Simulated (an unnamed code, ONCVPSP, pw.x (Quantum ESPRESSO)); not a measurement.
What a changed setting does to a pw.x run (diamond Si)

Potential: optimised norm-conserving Vanderbilt (ONCV), ONCVPSP 4.0.1.1 (patched build), PBE; core [Ne], reference 3s2 3p2; waves: 3s: rc 1.80 bohr, ncon 4, nbas 7, qcut 4.7 1/bohr, 3 projectors, debl 2.6 Ha; 3p: rc 1.80 bohr, ncon 4, nbas 8, qcut 4.3 1/bohr, 2 projectors, debl 3.6 Ha; d scattering state at 0.27 Ha: rc 1.70 bohr, ncon 4, nbas 7, qcut 5.7 1/bohr, 2 projectors, debl 3.6 Ha; local part: polynomial inside 1.50 bohr (lpopt 5, dvloc0 0 Ha); core correction: none.

The reference run (k-mesh 8³, cutoffs 35/140 Ry, Fermi–Dirac 0.01 Ry, mixing_beta 0.4, conv_thr 1e-9, no spin) gives 0.07 GPa at 20.463 Å³/atom, where all-electron LAPW gives -0.05 GPa. This run, with its own iteration cap, changes k-mesh points per axis to 1, a wrong or extreme entry chosen on purpose.

```
&control
  calculation='scf', prefix='x', pseudo_dir='./', outdir='./tmp', tstress=.true., disk_io='none'
/
&system
  ibrav=0, nat=2, ntyp=1, ecutwfc=35, ecutrho=140, nbnd=11,
  occupations='smearing', smearing='fd', degauss=0.01
/
&electrons
  conv_thr=1e-09, mixing_beta=0.4, electron_maxstep=70
/
ATOMIC_SPECIES
Si 1.0 Si.UPF
CELL_PARAMETERS angstrom
  0.00000000 2.73520428 2.73520428
  2.73520428 0.00000000 2.73520428
  2.73520428 2.73520428 0.00000000
ATOMIC_POSITIONS crystal
Si 0.0000 0.0000 0.0000
Si 0.2500 0.2500 0.2500
K_POINTS automatic
1 1 1 0 0 0
```

```bash
pw.x < Si.scf.in > Si.scf.out
```

Question: How does the run end?

Answer: It converges in 10 iterations; the free energy moves by +8.38 eV/atom and the pressure by +38.48 GPa. The result is not a property of the crystal.

```
Message from routine setup:
     using ibrav=0 with symmetry is DISCOURAGED, use correct ibrav instead
     lattice parameter (alat)  =       7.3098  a.u.
     unit-cell volume          =     276.1823 (a.u.)^3
     number of electrons       =         8.00
     number of Kohn-Sham states=           11
     kinetic-energy cutoff     =      35.0000  Ry
     charge density cutoff     =     140.0000  Ry
     scf convergence threshold =      1.0E-09
     Exchange-correlation= PBE
     number of k points=     1  Fermi-Dirac smearing, width (Ry)=  0.0100
     iteration #  1     ecut=    35.00 Ry     beta= 0.40
     total energy              =     -14.53592822 Ry
     estimated scf accuracy    <       0.30828899 Ry
     iteration #  2     ecut=    35.00 Ry     beta= 0.40
     total energy              =     -14.51814888 Ry
     estimated scf accuracy    <       0.09538916 Ry
     iteration #  3     ecut=    35.00 Ry     beta= 0.40
     total energy              =     -14.52450433 Ry
     estimated scf accuracy    <       0.00089398 Ry
     iteration #  4     ecut=    35.00 Ry     beta= 0.40
     total energy              =     -14.52461863 Ry
     estimated scf accuracy    <       0.00090033 Ry
     iteration #  5     ecut=    35.00 Ry     beta= 0.40
     total energy              =     -14.52468669 Ry
     estimated scf accuracy    <       0.00000752 Ry
     iteration #  6     ecut=    35.00 Ry     beta= 0.40
     total energy              =     -14.52469203 Ry
     estimated scf accuracy    <       0.00000279 Ry
     iteration #  7     ecut=    35.00 Ry     beta= 0.40
     total energy              =     -14.52469268 Ry
     estimated scf accuracy    <       0.00000004 Ry
     iteration #  8     ecut=    35.00 Ry     beta= 0.40
     total energy              =     -14.52469271 Ry
     estimated scf accuracy    <          2.0E-09 Ry
     iteration #  9     ecut=    35.00 Ry     beta= 0.40
     total energy              =     -14.52469272 Ry
     estimated scf accuracy    <          3.5E-09 Ry
     iteration # 10     ecut=    35.00 Ry     beta= 0.40
     the Fermi energy is     8.1433 ev
!    total energy              =     -14.52469272 Ry
     estimated scf accuracy    <          6.9E-12 Ry
     smearing contrib. (-TS)   =      -0.00021483 Ry
     The total energy is F=E-TS. E is the sum of the following terms:
     one-electron contribution =       5.52787376 Ry
     hartree contribution      =       1.70503480 Ry
     xc contribution           =      -5.08253235 Ry
     ewald contribution        =     -16.67485410 Ry
     convergence has been achieved in  10 iterations
          total   stress  (Ry/bohr**3)                   (kbar)     P=      385.46
     Message from routine punch:
     Nothing written, as per user request (disk_io='none')
```

The run took about 0.7 s on one core of a shared host (Neoverse-N1, 64 threads, 124 GiB, load 46).

Quantum ESPRESSO was version 7.5.
